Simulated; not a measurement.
Theory: DFT PBE, scalar-relativistic, plane waves, PAW. All cells share a 420 eV cutoff and Γ-centred k meshes spaced about 0.3 Å⁻¹ or finer (0.25 for metals, 2π included). No spin polarisation in the final relaxations.

All energies are static (0 K, no zero-point motion). All come from trial cells, and lower structures may exist.

**Question.** Order these relaxed structures of Hf3O by energy, lowest first, with the energy over the lowest of them.
A.

```
CELL_PARAMETERS angstrom
2.79837 1.61564 5.13380
-2.79837 1.61564 5.13380
0.00000 -3.23129 5.13380
ATOMIC_POSITIONS crystal
Hf 0.08702 0.41298 0.75000
Hf 0.75000 0.08702 0.41298
Hf 0.41298 0.75000 0.08702
Hf 0.91298 0.58702 0.25000
Hf 0.25000 0.91298 0.58702
Hf 0.58702 0.25000 0.91298
O 0.50000 0.50000 0.50000
O 0.00000 0.00000 0.00000
```

B.

```
CELL_PARAMETERS angstrom
3.24580 0.00000 0.00000
-1.62290 2.81094 0.00000
0.00000 0.00000 15.39313
ATOMIC_POSITIONS crystal
Hf 0.33333 0.66667 0.08768
Hf 0.66667 0.33333 0.91232
Hf 0.33333 0.66667 0.41232
Hf 0.66667 0.33333 0.58768
Hf 0.33333 0.66667 0.75000
Hf 0.66667 0.33333 0.25000
O 0.00000 0.00000 0.00000
O 0.00000 0.00000 0.50000
```

**Answer.** A (0 meV/atom), B (134 meV/atom). Forms: A anti-AlF3 type, R-3c; B P6_3/mmc. Counting Hf atoms around O (those within 1.25 times the shortest such distance or 1.15 times the sum of covalent radii, 1.27 where that leaves under three): A has O 6; B has O 6.

These runs have no spin–orbit coupling, which can matter for Hf. Cells relaxed within their symmetry can be saddle points. Some candidate types were left out of the draw beforehand, so a known form may be missing.

Timing: 4 of the runs behind this (PBE cell relaxation; inputs of 8 atoms) took 29 s to 3.8 min of wall time each, on one thread of Arm Neoverse V2. Launch command: `dft run input.yaml --threads 1 --pin off --max-ram 2560MiB --backend cpu --events-out ev --progress --plain --runs-dir out`. The hosts were shared with other jobs. The program was a development build.
